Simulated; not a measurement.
Calculated electric field gradients for FeWClO4 at a changed volume

The cell is a Materials Project structure (computed, not necessarily an observed phase), relaxed with PBE at fixed cell and then changed (volume scaled by 0.96, ions relaxed).

Space group P4/nmm:1 (No. 129); a = 6.7079, c = 5.5016 Å.

```
site  Wyckoff  site symmetry       x       y       z
  Fe       2c            4mm  0.0000  0.5000  0.2771
   W       2a           -4m2  0.0000  0.0000  0.0000
  Cl       2c            4mm  0.0000  0.5000  0.6774
   O       8i            .m.  0.2152  0.0000  0.8092
```

One atom of each set is listed.

Level of theory: DFT, PBE, plane waves and PAW, scalar-relativistic, collinear spin, 420 eV cutoff, Γ-centred 3×3×4 k-points, Fermi–Dirac smearing 0.02 eV. Start moments as typed (μB): 5 on each Fe, none on the rest. The program fits them to the shells of the files, so those used differ somewhat.

C_Q = eQV_zz/h, which is 24.18 MHz for Q = 1 b and V_zz = 10²¹ V/m²; η = (V_xx − V_yy)/V_zz.

³⁷Cl: I = 3/2, Q = -63.93 mb; ¹⁷O: I = 5/2, Q = -25.58 mb. Nuclear quadrupole moments: year-2017 set (Pyykkö).

Question: Which values are expected at the nuclei?

Answer: 

```
site  atoms                                first shell  V_zz (10²¹ V/m²)     η  C_Q (MHz)
  Fe      2              4 O at 1.97 Å, 1 Cl at 2.20 Å              2.53  0.00          –
   W      2                              4 O at 1.79 Å              2.54  0.00          –
  Cl      2        1 Fe at 2.20 Å; also 1 Fe at 3.30 Å             10.25  0.00      -15.8
   O      8  1 W at 1.79 Å, 1 Fe at 1.97 Å, angle 158°              4.16  0.32      -2.57
```

An axis of threefold or higher order runs through Fe, W and Cl, so V_zz lies along it and η is zero. At O V_zz points along the line of its two bonds (within 2°).

Fe, W have no stable isotope with a ground-state quadrupole moment in the table, so no C_Q is given.

Runs of this kind can end above the lowest electronic state. Without spin–orbit coupling the gradients at and beside W can be off by some per cent, at some sites by more. With these PAW files V_zz is typically within 2 to 3 % of all-electron values, but misses above 10 % occur on Fe. All moments are parallel here, as the start or the cell imposes; many such compounds order antiparallel, where fields and spin densities carried over to other atoms largely cancel. The magnetic order is the one that the run reached from its start moments, not necessarily the measured one; the program found signs of a lower order.

Run time: the run behind this (14 atoms in its input) took 37 s of wall time on 4 threads of Arm Neoverse V1, with a peak memory of 0.99 GiB. Command: `dft run input.yaml --threads 4 --pin off --max-ram 8192MiB --backend cpu --events-out ev --progress --plain --runs-dir out`. The host was shared, and the program was a development build.
